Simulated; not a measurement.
What DFT gives for ZnNi

```xyz
12
Lattice="3.2490 0.0000 0.0000 -0.0593 3.7883 0.0000 0.0000 0.0000 20.9809" Properties=species:S:1:pos:R:3 pbc="T T T"
Zn    1.5223    3.6898    0.9786
Zn    1.6314    0.0421    4.8276
Zn    1.7324    0.1553    8.5737
Zn    1.6211    1.9356    2.8689
Zn    1.7238    2.0333    6.7169
Zn    1.7553    2.2166   10.5399
Ni   -0.0181    1.9468    1.0477
Ni    0.0355    1.9715    4.7537
Ni    0.1825    1.9991    8.6485
Ni    3.1599    3.7839    2.9105
Ni    0.1414    0.1648    6.7930
Ni    0.2216    0.2562   10.6417
```

Single point with r2SCAN, no spin polarisation. Cutoff 500 eV, PAW datasets, 6×5×1 (shifted by 0, 0.5, 0 steps) k mesh, gaussian filling (width 0.2764 eV).

Q: Is it stable against the elements?

A: 0.03 eV an atom against the elements' usual phases (free molecules for gases, crystals otherwise, with no correction for O₂ or N₂), too near zero to call. Relaxing would lower it.

Q: Where is the largest force?

A: The largest is on Ni12: 1.22 eV/Å, components (-0.27, 0.18, -1.18). It makes 103° with the line to a nearest neighbour, Zn6 at 2.43 Å.

Q: Metal or insulator?

A: It is a metal, with about 4.8 states/eV a cell as the mean within 0.25 eV of the Fermi level, mostly Ni d (55 %) and Ni s (18 %).

Q: Describe some of the short contacts.

A: Zn–Ni at 2.33 Å: least valence density 0.40 e/Å³ and ELF 0.26 there. Zn–Zn at 2.58 Å: least valence density 0.27 e/Å³ and ELF 0.27 there. Ni–Ni at 2.59 Å: least valence density 0.29 e/Å³ and ELF 0.30 there. Both are smooth PAW fields, read partly inside the augmentation spheres.

Origin: a slab in vacuum, so it need not be a known compound. Caveats: the exchange-correlation potential is rough where the density is thin; no spin polarisation, so a magnetic state may lie lower; the k mesh is coarse if the cell is a metal; wide smearing; stress is the mean over slab and vacuum.

The run behind this (12 atoms in its input) took 3.5 min of wall time on 2 threads of Arm Neoverse N1. The command was `dft run input.yaml --threads 2 --pin off --max-ram 2560MiB --backend cpu --events-out ev --progress --plain --runs-dir out`. The host was shared with other jobs. The program was a development build.
